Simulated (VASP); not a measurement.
# Fe (Pm-3m) in VASP: a series of runs

One crystal, Fe, is run at these levels: PBE; tasks: single point.

Program: VASP 6.6.1. These are calculated values, not measurements. Logs are shortened: lines on timing, memory, paths and dates and some standing lists are left out, and cuts for length are marked.

### 1 The crystal as given

Symmetry: Pm-3m, No. 221, cubic system. Conventional cell: a = 2.368 Å, b = 2.368 Å, c = 2.368 Å, α = 90.00°, β = 90.00°, γ = 90.00°. Fe (site symmetry m-3m) has 6 Fe at 2.37 Å as nearest neighbours.

This isn't the form of Fe at room conditions, which is bcc.

### 2 Single point, PBE, collinear spin, typed start

Contents of INCAR:

```
PREC = Accurate
ENCUT = 520
EDIFF = 1E-6
ISMEAR = -1
SIGMA = 0.03
LREAL = F
LASPH = T
NELM = 150
ALGO = Normal
ISIF = 2
LWAVE = F
LCHARG = F
ISPIN = 2
MAGMOM = 3
LORBIT = 11
LMAXMIX = 4
GGA = PE
NBANDS = 14
```

Contents of KPOINTS:

```
regular mesh
0
Gamma
  25 25 25
```

Contents of POSCAR:

```
Fe
1.0
    2.3678415350      0.0000000000      0.0000000000
    0.0000000000      2.3678415350      0.0000000000
    0.0000000000      0.0000000000      2.3678415350
Fe
1
Direct
    0.0000000000      0.0000000000      0.0000000000
```

Potentials or basis: VASP PAW PBE potentials, release 64 (Fe).

On the command line:

```sh
$ cat potpaw_PBE.64/Fe/POTCAR > POTCAR
$ mpirun -np 1 vasp_std > vasp.out
```

OUTCAR:

```text
PREC = Accurate
   ENCUT = 520
   EDIFF = 1E-6
   ISMEAR = -1
   LREAL = F
   LASPH = T
   NELM = 150
   ISIF = 2
   ISPIN = 2
   LORBIT = 11
   GGA = PE

 ion  position               nearest neighbor table
   1  0.000  0.000  0.000-

  LATTYP: Found a simple cubic cell.
 ALAT       =     2.3678415350

  Lattice vectors:

 A1 = (   2.3678415350,   0.0000000000,   0.0000000000)
 A2 = (   0.0000000000,   2.3678415350,   0.0000000000)
 A3 = (   0.0000000000,   0.0000000000,   2.3678415350)

Analysis of symmetry for initial positions (statically):
=====================================================================
 Subroutine PRICEL returns:
 Original cell was already a primitive cell.

 Routine SETGRP: Setting up the symmetry group for a
 simple cubic supercell.

 Subroutine GETGRP returns: Found 48 space group operations
 (whereof 48 operations were pure point group operations)
 out of a pool of 48 trial point group operations.

The static configuration has the point symmetry O_h .

Analysis of symmetry for dynamics (positions and initial velocities):
=====================================================================
 Subroutine PRICEL returns:
 Original cell was already a primitive cell.

 Routine SETGRP: Setting up the symmetry group for a
 simple cubic supercell.

 Subroutine GETGRP returns: Found 48 space group operations
 (whereof 48 operations were pure point group operations)
 out of a pool of 48 trial point group operations.

The dynamic configuration has the point symmetry O_h .

Analysis of structural, dynamic, and magnetic symmetry:
=====================================================================
 Subroutine PRICEL returns:
 Original cell was already a primitive cell.

 Routine SETGRP: Setting up the symmetry group for a
 simple cubic supercell.

 Subroutine GETGRP returns: Found 48 space group operations
 (whereof 48 operations were pure point group operations)
 out of a pool of 48 trial point group operations.

The overall configuration has the point symmetry O_h .

 Subroutine INISYM returns: Found 48 space group operations
 (whereof 48 operations are pure point group operations),
 and found     1 'primitive' translations

----------------------------------------------------------------------------------------

                                     Primitive cell

  volume of cell :      13.2757

  direct lattice vectors                    reciprocal lattice vectors
     2.367841535  0.000000000  0.000000000     0.422325559  0.000000000  0.000000000
     0.000000000  2.367841535  0.000000000     0.000000000  0.422325559  0.000000000
     0.000000000  0.000000000  2.367841535     0.000000000  0.000000000  0.422325559

  length of vectors
     2.367841535  2.367841535  2.367841535     0.422325559  0.422325559  0.422325559

  position of ions in fractional coordinates (direct lattice)
     0.000000000  0.000000000  0.000000000

  ion indices of the primitive-cell ions
   primitive index   ion index
                 1           1

----------------------------------------------------------------------------------------

 KPOINTS: regular mesh

Automatic generation of k-mesh.
 Grid dimensions read from file:
 generate k-points for:   25   25   25

 Generating k-lattice:

  Cartesian coordinates                     Fractional coordinates (reciprocal lattice)
     0.016893022  0.000000000  0.000000000     0.040000000  0.000000000  0.000000000
     0.000000000  0.016893022  0.000000000     0.000000000  0.040000000  0.000000000
     0.000000000  0.000000000  0.016893022     0.000000000  0.000000000  0.040000000

  Length of vectors
     0.016893022  0.016893022  0.016893022

  Shift w.r.t. Gamma in fractional coordinates (k-lattice)
     0.000000000  0.000000000  0.000000000

 Subroutine IBZKPT returns following result:
 ===========================================

 Found    455 irreducible k-points:

 Following reciprocal coordinates:
            Coordinates               Weight
  0.000000  0.000000  0.000000      1.000000
  0.040000  0.000000  0.000000      6.000000
  0.080000  0.000000  0.000000      6.000000
  0.120000  0.000000  0.000000      6.000000
  0.160000  0.000000  0.000000      6.000000
  0.200000  0.000000  0.000000      6.000000
[... 16 lines left out ...]
  0.400000  0.040000  0.000000     24.000000
  0.440000  0.040000  0.000000     24.000000
 [... further k-points ...]
   k-points           NKPTS =    455   k-points in BZ     NKDIM =    455   number of bands    NBANDS=     14
   number of dos      NEDOS =    301   number of ions     NIONS =      1
   total plane-waves  NPLWV =   5832
   dimension x,y,z NGX =    18 NGY =   18 NGZ =   18
   dimension x,y,z NGXF=    36 NGYF=   36 NGZF=   36
   ions per type =               1
   NGX,Y,Z   is equivalent  to a cutoff of  12.64, 12.64, 12.64 a.u.
   NGXF,Y,Z  is equivalent  to a cutoff of  25.28, 25.28, 25.28 a.u.
 SYSTEM =  unknown system
   PREC   = accura    normal or accurate (medium, high low for compatibility)
   ISTART =      0    job   : 0-new  1-cont  2-samecut
   ICHARG =      2    charge: 1-file 2-atom 10-const
   ISPIN  =      2    spin polarized calculation?
   LNONCOLLINEAR =      F non collinear calculations
   LSORBIT =      F    spin-orbit coupling
   LASPH  =      T    aspherical Exc in radial PAW
   ENCUT  =  520.0 eV  38.22 Ry    6.18 a.u.   4.40  4.40  4.40*2*pi/ulx,y,z
   NELM   =    150;   NELMIN=  2; NELMDL= -5     # of ELM steps
   EDIFF  = 0.1E-05   stopping-criterion for ELM
   LREAL  =      F    real-space projection
   EDIFFG = 0.1E-04   stopping-criterion for IOM
   NSW    =      0    number of steps for IOM
   IBRION =     -1    ionic relax: 0-MD 1-quasi-New 2-CG
   NFREE  =      0    steps in history (QN), initial steepest desc. (CG)
   ISIF   =      2    stress and relaxation
   ISYM   =      2    0-nonsym 1-usesym 2-fastsym
   POTIM  = 0.5000    time-step for ionic-motion
   TEBEG  =    0.0;   TEEND  =   0.0 temperature during run
   PSTRESS=    0.0 pullay stress
   NELECT =       8.0000    total number of electrons
   NUPDOWN=      -1.0000    fix difference up-down
   EMIN   =  10.00;   EMAX   =-10.00  energy-range for DOS
   EFERMI =   0.00;   METHOD = LEGACY
   ISMEAR =    -1;   SIGMA  =   0.03  broadening in eV -4-tet -1-fermi 0-gaus
   EFERMI_NEDOS =   21; number of points for ismear=-14 and -15
   IALGO  =     38    algorithm
   IMIX   =      4    mixing-type and parameters
     AMIX     =   0.40;   BMIX     =  1.00
     AMIX_MAG =   1.60;   BMIX_MAG =  1.00
  volume/ion in A,a.u.               =      13.28        89.59
  Fermi-wavevector in a.u.,A,eV,Ry     =   1.382777  2.613070 26.015327  1.912073
  Thomas-Fermi vector in A             =   2.507437
   LORBIT       =     11    0 simple, 1 ext, 2 COOP (PROOUT), +10 PAW based schemes
   GGA     = PE    functional components
   LHFCALC =     F    Hartree Fock is set to
   AEXX    =    0.0000 exact exchange contribution
   IVDW    =     0    specifies the selected vdW correction
   LEPSILON=     F    determine dielectric tensor
   LRPA    =     F    only Hartree local field effects (RPA)
 spin polarized calculation
  energy-cutoff  :      520.00
  volume of cell :       13.28
 maximum number of plane-waves:       370
 NGX is ok and might be reduce to    18
   NGX =  9   NGY =  9   NGZ =  9

 number of electron       8.0000006 magnetization       2.4005984

 Free energy of the ion-electron system (eV)
  ---------------------------------------------------
  ext. energy  EPLUGINS =         0.00000000
  ---------------------------------------------------
  free energy    TOTEN  =        -7.48856482 eV

  energy without entropy =       -7.48568743  energy(sigma->0) =       -7.48712613

 E-fermi :   4.6739     XC(G=0): -12.1562

 val. band max:        4.6720056305   @ k =   0.4000   0.4000   0.2000
 cond. band min:       4.6751944423   @ k =   0.4400   0.2400   0.2000
 fundamental gap:      0.0031888118
 Fermi energy:         4.6739006607

 spin component 1

 k-point     1 :       0.0000    0.0000    0.0000
  band No.  band energies     occupation
      1      -3.1449      1.00000
      2       0.7555      1.00000
      3       0.7555      1.00000
      4       4.0918      1.00000
      5       4.0918      1.00000
      6       4.0918      1.00000
      7      23.3608      0.00000
      8      23.3608      0.00000
      9      23.3608      0.00000
     10      27.2170      0.00000
     11      27.2170      0.00000
     12      31.6450      0.00000
     13      44.0475      0.00000
     14      44.0475      0.00000
[... 375 lines left out ...]
 k-point    24 :       0.4400    0.0400    0.0000
  band No.  band energies     occupation
      1       0.5193      1.00000
      2       1.2581      1.00000
      3       2.6475      1.00000
      4       2.9213      1.00000
      5       3.5713      1.00000
      6       4.1778      1.00000
      7       9.3709      0.00000
      8      27.0437      0.00000
      9      29.1641      0.00000
     10      29.8498      0.00000
     11      30.5256      0.00000
     12      33.5575      0.00000
     13      33.6135      0.00000
     14      34.8853      0.00000

 [... further k-points ...]

 spin component 2

 k-point     1 :       0.0000    0.0000    0.0000
  band No.  band energies     occupation
      1      -2.8510      1.00000
      2       2.2699      1.00000
      3       2.2704      1.00000
      4       7.1296      0.00000
      5       7.1296      0.00000
      6       7.1302      0.00000
      7      23.9820      0.00000
      8      23.9820      0.00000
      9      23.9820      0.00000
     10      27.6658      0.00000
     11      27.6658      0.00000
     12      31.5017      0.00000
     13      44.4715      0.00000
     14      44.4715      0.00000
[... 375 lines left out ...]
 k-point    24 :       0.4400    0.0400    0.0000
  band No.  band energies     occupation
      1       1.4005      1.00000
      2       2.8571      1.00000
      3       3.6426      1.00000
      4       5.7371      0.00000
      5       5.7916      0.00000
      6       7.2294      0.00000
      7      10.6967      0.00000
      8      27.0817      0.00000
      9      29.4465      0.00000
     10      30.6846      0.00000
     11      31.0079      0.00000
     12      34.1323      0.00000
     13      34.2959      0.00000
     14      35.5769      0.00000

 [... further k-points ...]

------------------------ aborting loop because EDIFF is reached ----------------------------------------

  FORCE on cell =-STRESS in cart. coord.  units (eV):
  Direction    XX          YY          ZZ          XY          YZ          ZX
  --------------------------------------------------------------------------------------
  -------------------------------------------------------------------------------------
  Total       -0.0047620     -0.0047620     -0.0047620     -0.0000000     -0.0000000      0.0000000
  in kB       -0.5746991     -0.5746991     -0.5746991     -0.0000000     -0.0000000      0.0000000
  external PRESSURE =      -0.5746991 kB  Pullay stress =       0.0000000 kB

 VOLUME and BASIS-vectors are now :
 -----------------------------------------------------------------------------
  energy-cutoff  :      520.00
  volume of cell :       13.28
      direct lattice vectors                 reciprocal lattice vectors
     2.367841535  0.000000000  0.000000000     0.422325559  0.000000000  0.000000000
     0.000000000  2.367841535  0.000000000     0.000000000  0.422325559  0.000000000
     0.000000000  0.000000000  2.367841535     0.000000000  0.000000000  0.422325559

 POSITION                                       TOTAL-FORCE (eV/Angst)
 -----------------------------------------------------------------------------------
      0.00000      0.00000      0.00000         0.000000      0.000000      0.000000
 -----------------------------------------------------------------------------------
    total drift:                               -0.000000      0.000000      0.000000

  FREE ENERGIE OF THE ION-ELECTRON SYSTEM (eV)
  ---------------------------------------------------
  free  energy   TOTEN  =        -7.4885648233 eV

  energy  without entropy=       -7.4856874332  energy(sigma->0) =       -7.48712613

 total charge

# of ion       s       p       d       tot
------------------------------------------
    1        0.497   0.410   6.271   7.178

 magnetization (x)

# of ion       s       p       d       tot
------------------------------------------
    1        0.002  -0.009   2.396   2.390
```

Wall time 47 s (1 thread of Intel Xeon 6975P-C (Granite Rapids), shared host); peak memory 0.23 GiB.

What came out:

```yaml
Free_energy: -7.4886 eV
Pressure: -0.1 GPa
Band_gap_on_the_k_mesh: none (metal or under the smearing width)
Net_moment: 2.40 μB per cell
Site_moments: Fe +2.39 μB
Valence_electrons_inside_the_program's_atomic_spheres: Fe 7.18
```

Levels at points of the mesh, in eV from the Fermi level:
Spin up:
| k point | band 3 | band 4 | band 5 | band 6 | band 7 | band 8 |
| --- | --- | --- | --- | --- | --- | --- |
| (0.00, 0.00, 0.00) | -3.92 | -0.58 | -0.58 | -0.58 | 18.69 | 18.69 |
Spin down:
| k point | band 1 | band 2 | band 3 | band 4 | band 5 | band 6 | band 7 | band 8 |
| --- | --- | --- | --- | --- | --- | --- | --- | --- |
| (0.00, 0.00, 0.00) | -7.52 | -2.40 | -2.40 | 2.46 | 2.46 | 2.46 | 19.31 | 19.31 |

### 3 Single point, PBE, collinear spin, typed start

Contents of INCAR:

```
SYSTEM = Fe
PREC = Accurate
ENCUT = 520
EDIFF = 1E-6
ISMEAR = -1
SIGMA = 0.03
LREAL = .FALSE.
LASPH = .TRUE.
NELM = 150
ALGO = Fast
ISIF = 2
LWAVE = .FALSE.
LCHARG = .FALSE.
ISPIN = 2
MAGMOM = 3
LORBIT = 11
LMAXMIX = 4
GGA = PE
NBANDS = 14
```

Contents of KPOINTS:

```
regular mesh
0
G
  9 9 9
  0 0 0
```

POSCAR is that of step 2.

Potentials or basis: VASP PAW PBE potentials, release 64 (Fe).

On the command line:

```sh
$ cat potpaw_PBE.64/Fe/POTCAR > POTCAR
$ mpirun -np 1 vasp_std > vasp.out
```

It took 6.8 s on 1 thread of Intel Xeon 6975P-C (Granite Rapids), shared host; peak memory 0.12 GiB.

It converged, with:

```
Free energy                                           : -7.5024 eV
Pressure                                              : 0.2 GPa
Band gap on the k mesh                                : none (metal or under the smearing width)
Net moment                                            : 2.43 μB per cell
Site moments                                          : Fe +2.42 μB
Valence electrons inside the program's atomic spheres : Fe 7.18
```

Levels at points of the mesh, in eV from the Fermi level:
Spin up:
```tsv
k point	band 3	band 4	band 5	band 6	band 7	band 8
(0.00, 0.00, 0.00)	-3.83	-0.49	-0.49	-0.49	18.79	18.79
```
Spin down:
```tsv
k point	band 1	band 2	band 3	band 4	band 5	band 6
(0.00, 0.00, 0.00)	-7.41	-2.28	-2.28	2.57	2.57	2.57
```
